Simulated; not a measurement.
## What strain does to LuAlN2 (ordering on rocksalt)

LuAlN2, ordered on the rocksalt lattice (R-3m) with 4 atoms a cell, relaxed with r2SCAN. The symmetry is R-3m (No. 166, trigonal); conventional cell a = 3.140 Å, c = 15.186 Å, 10.81 Å³ an atom. Al is surrounded by 6 N at 2.13 Å; Lu is surrounded by 6 N at 2.30 Å; N is surrounded by 3 Al at 2.13 Å and 3 Lu at 2.30 Å.

The axes x, y and z are those of this cell:
```yaml
crystal:
  lattice:
    - [1.57002, 0.90645, 5.06199]
    - [-1.57002, 0.90645, 5.06199]
    - [0.00000, -1.81290, 5.06199]
  atoms:
    - { symbol: Al, position: [0.00000, 0.00000, 0.00000] }
    - { symbol: Lu, position: [0.50000, 0.50000, 0.50000] }
    - { symbol: N, position: [0.25952, 0.25952, 0.25952] }
    - { symbol: N, position: [0.74048, 0.74048, 0.74048] }
```

Unstrained: PBE gives an indirect gap of 0.619 eV, from Γ to F; the least direct gap is 2.141 eV at F. The r2SCAN gap is indirect, 1.044 eV (Γ to F), below the direct gap of 2.603 eV at F. With HSE06 the valence top lies at Γ and the conduction bottom at F, 1.748 eV higher; the smallest vertical gap, at F, is 3.507 eV. Meshes: PBE 10×10×10, r2SCAN 10×10×10, HSE06 6×6×6. Strains are changes of length per length. After each strain the atoms were relaxed again with r2SCAN within the symmetry that the strain leaves, so tilts or polar shifts that break it weren't tested; points keep the names that they have in the unstrained zone. Spin-unpolarised throughout. Whether this structure exists isn't addressed.

Changes of the least gap in eV (an overlap counts as a negative gap):
```csv
strain,volume change (%),space group,PBE,r2SCAN,HSE06,"energy rise, r2SCAN (meV/atom)"
uniaxial +0.36 % along x,+0.4,C2/m,+0.011,+0.012,+0.011,0.2
"biaxial -1.8 % in x and y, z held",-3.6,R-3m,-0.160,-0.163,-0.156,12.5
```

Uniaxial +0.36 % along x, other directions held. HSE06: the gap goes from 1.748 to 1.759 eV (+0.011 eV); with r2SCAN the top three valence levels at Γ, grouped 1+2 from the top over 494 meV, become 1+1+1 over 505 meV. Stress change with r2SCAN, compression positive: xx -1.46, yy -0.51, zz -0.33, yz +0.24 GPa.

Biaxial -1.8 % in x and y, z held. HSE06: the gap goes from 1.748 to 1.592 eV (-0.156 eV); with r2SCAN the top three valence levels at Γ, grouped 1+2 from the top over 494 meV, become 1+2 over 401 meV. Stress change with r2SCAN, compression positive: xx +10.72, yy +10.72, zz +3.64 GPa.

The runs are scalar-relativistic, without spin-orbit coupling.

The splittings at Γ are without spin-orbit coupling, which regroups them where it is of like size or larger.

Wall-clock times with 4 atoms in the input: PBE single point (2 runs), 2.4 to 5.3 s each on 4 threads; PBE band structure, 5.1 s on 2 threads; r2SCAN single point (3 runs), 5.2 to 12 s each on 2 to 4 threads; PBE relaxation, 23 s on 2 threads; r2SCAN relaxation, 25 s on 2 threads; HSE06 single point (3 runs), 69 s to 2.1 min each on 2 to 4 threads. The processor wasn't recorded. The times give a sense of scale, and aren't a controlled comparison. The program was a development build.
